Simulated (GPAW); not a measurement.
# CoO: relaxation of the atoms with PBE

CoO:

```xyz
2
Lattice="2.5705 0.0000 0.0000 0.0000 2.5705 0.0000 0.0000 0.0000 2.5705" Properties=species:S:1:pos:R:3 pbc="T T T"
Co    0.0000    0.0000    0.0000
O     1.2853    1.2853    1.2853
```

Measurements of this composition are mostly on another form, of space group No. 225.

```
Program             : GPAW 26.7.0
Task                : relaxation of the atoms
Functional          : PBE
Potentials or basis : GPAW PAW data sets (gpaw-data 1.2.1)
Cutoff              : 800 eV
Basis               : pw
k mesh              : 7 × 7 × 7
Occupations         : fermi-dirac, width 0.05 eV
Spin                : collinear spin, ferromagnetic start
Starting moments    : [2.0, 0.0] μB
Maxiter             : 150
Optimizer           : BFGS
Fmax                : 0.02 eV/Å
Max steps           : 60
Convergence         : density=1e-05 forces=0.0001
```

- Band gap on the k mesh: none (metal or under the smearing width)
- Net moment: 3.00 μB per cell
- Site moments: Co +2.49; O +0.34 μB

Final structure:
```xyz
2
Lattice="2.5705 0.0000 0.0000 0.0000 2.5705 0.0000 0.0000 0.0000 2.5705" Properties=species:S:1:pos:R:3 pbc="T T T"
Co    0.0000    0.0000    0.0000
O     1.2853    1.2853    1.2853
```

Levels at points of the mesh, in eV from the Fermi level:
Spin up:
```csv
k point,band 6,band 7,band 8,band 9,band 10,band 11,band 12,band 13
"(0.00, 0.00, 0.00)",-3.08,-2.56,-2.56,-2.56,0.91,15.64,15.64,20.59
```
Spin down:
| k point | band 4 | band 5 | band 6 | band 7 | band 8 | band 9 |
| --- | --- | --- | --- | --- | --- | --- |
| (0.00, 0.00, 0.00) | -2.29 | -2.29 | -2.29 | 0.52 | 0.52 | 0.52 |

Wall time 31 s on 1 thread of Arm Neoverse N1 (shared host), peak memory 0.15 GiB.

Caveat: the density grid can change from cell to cell, which puts small steps into energies and stress; each step starts from the last one's moments, so a moment once lost doesn't come back; the relaxation stopped at its first step, so nothing moved; the real-space grid changes only in steps as the cell moves; a cell with one magnetic atom can't hold antiferromagnetic order, which such compounds often take; semilocal functionals often make such compounds metallic where correlation or magnetic order opens a gap, which also shifts bond lengths. With open d or f shells a metallic result of PBE can be an artefact of self-interaction; +U or a hybrid may open a gap.
